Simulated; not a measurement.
## Mg5O, before and after

This trial cell of Mg5O was written down by chemical analogy (P-3m1, No. 164). Its size is a guess.

start:

Space group P-3m1 (No. 164). a = 3.100 Å, b = 3.100 Å, c = 24.400 Å, α = 90.00°, β = 90.00°, γ = 120.00°
```csv
atom,site,symmetry,x,y,z
Mg,1a,-3m.,0.0000,0.0000,0.0000
Mg,2d,3m.,0.6667,0.3333,0.9020
Mg,2d,3m.,0.3333,0.6667,0.8010
Mg,2c,3m.,0.0000,0.0000,0.7010
Mg,1b,-3m.,0.0000,0.0000,0.5000
Mg,2d,3m.,0.6667,0.3333,0.6000
O,2d,3m.,0.6667,0.3333,0.0490
```

The calculation used DFT PBE, scalar-relativistic, plane waves, PAW. Cutoff 420 eV, Gaussian smearing, Γ-centred meshes. Cell and atoms relax first on a coarse mesh, the cell is then made exact in the group found at 0.06 to 0.08 Å, and last on a converged mesh; the steps can't lower the symmetry of their start. No spin polarisation.

end:

Space group P-3m1 (No. 164). a = 3.126 Å, b = 3.126 Å, c = 25.874 Å, α = 90.00°, β = 90.00°, γ = 120.00°
```tsv
atom	site	symmetry	x	y	z
Mg	1a	-3m.	0.0000	0.0000	0.0000
Mg	2d	3m.	0.6667	0.3333	0.9049
Mg	2d	3m.	0.3333	0.6667	0.8044
Mg	2c	3m.	0.0000	0.0000	0.7028
Mg	1b	-3m.	0.0000	0.0000	0.5000
Mg	2d	3m.	0.6667	0.3333	0.6017
O	2d	3m.	0.6667	0.3333	0.0469
```

The symmetry stays P-3m1 (No. 164). The volume per atom grows by 7.8 %, from 16.9 to 18.2 Å³. The shortest distance goes from 2.15 Å (Mg–O) to 2.17 Å (Mg–O).

```yaml
Volume_per_atom: 18.25 Å³
Density: 2.09 g/cm³
Energy_over_the_elements: −0.81 eV/atom
Gap_on_the_12×12×2_mesh_of_the_12-atom_cell: 0 eV (a metal)
```

The zero of energy is the elements' standard structures at the same level (O₂ as a molecule); no fitted shifts are applied. Whether it is stable depends on the other phases of the system, which aren't compared here.

The last run used Gaussian smearing of 0.10 eV. A later test with randomly moved atoms came back to the same energy, though modes that don't fit the test's cell weren't probed.

Wall-clock times with 12 atoms in the input, where recorded: PBE single point (2 runs), 9.8 to 9.9 s each; PBE cell relaxation (2 runs), 12 to 58 s each. They ran on one thread of Intel Xeon 6975P-C (Granite Rapids). Launch command: `dft run input.yaml --threads 1 --pin off --max-ram 2560MiB --backend cpu --events-out ev --progress --plain --runs-dir out`. Each time covers all that its run computed. The hosts were shared, and the program was a development build.
